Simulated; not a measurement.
**Energy, volume and coordination in TaMo2C3**

Computed with DFT PBE, scalar-relativistic, plane waves, PAW. All cells share a 420 eV cutoff and Γ-centred k meshes spaced at most about 0.3 Å⁻¹ (about 0.25 or finer for metals, 2π included). No spin polarisation.

These are static total energies at zero pressure. Rows are sorted by volume; energies count from the lowest form computed. Coordination counts C atoms around Mo and Ta (those within 1.25 times the shortest such distance or 1.15 times the sum of covalent radii; a plus sign parts nearer from farther groups). The table shows 5 of 7 forms computed.

```
row      form             source  atoms  coordination  V (Å³/atom)  gap on mesh (eV)  ΔE (meV/atom)
  1  P6_3/mmc           invented     12    Ta 6, Mo 6         10.7                 0              0
  2     P-3m1  Materials Project      6    Ta 6, Mo 6         10.7                 0            153
  3     P-6m2           invented      6    Ta 6, Mo 6         10.8                 0             94
  4     P-62m           invented      6    Ta 6, Mo 6         10.8                 0              ?
  5      I4mm           invented      6  Ta 5, Mo 1+3         13.0                 0            646
```

The cell of row 4:

Space group P-62m (No. 189). a = 5.125 Å, b = 5.125 Å, c = 2.844 Å, α = 90.00°, β = 90.00°, γ = 120.00°
| atom | site | symmetry | x | y | z |
| --- | --- | --- | --- | --- | --- |
| Ta | 1a | -62m | 0.0000 | 0.0000 | 0.0000 |
| Mo | 2c | -6.. | 0.6667 | 0.3333 | 0.0000 |
| C | 3g | m2m | 0.3400 | 0.0000 | 0.5000 |

Question: Estimate the missing energy, and say where the row ranks.

Answer: 101 meV/atom, which puts it above row 3 and below row 2. Counting C atoms around Mo and Ta, row 4 and the lowest form (row 1) both have Ta 6, Mo 6.

The lowest form is an invented cell; the lowest one relaxed from a database has Ta and Mo ordered on rock salt sites, space group P-3m1 (No. 164) and lies 153 meV/atom higher.

The k mesh leaves some 4 meV/atom of noise in the energy of each metallic cell. These runs have no spin–orbit coupling, which can matter for Ta. Cells relaxed within their symmetry can be saddle points. Some types were kept out of the candidates beforehand, so the set may lack a known form.
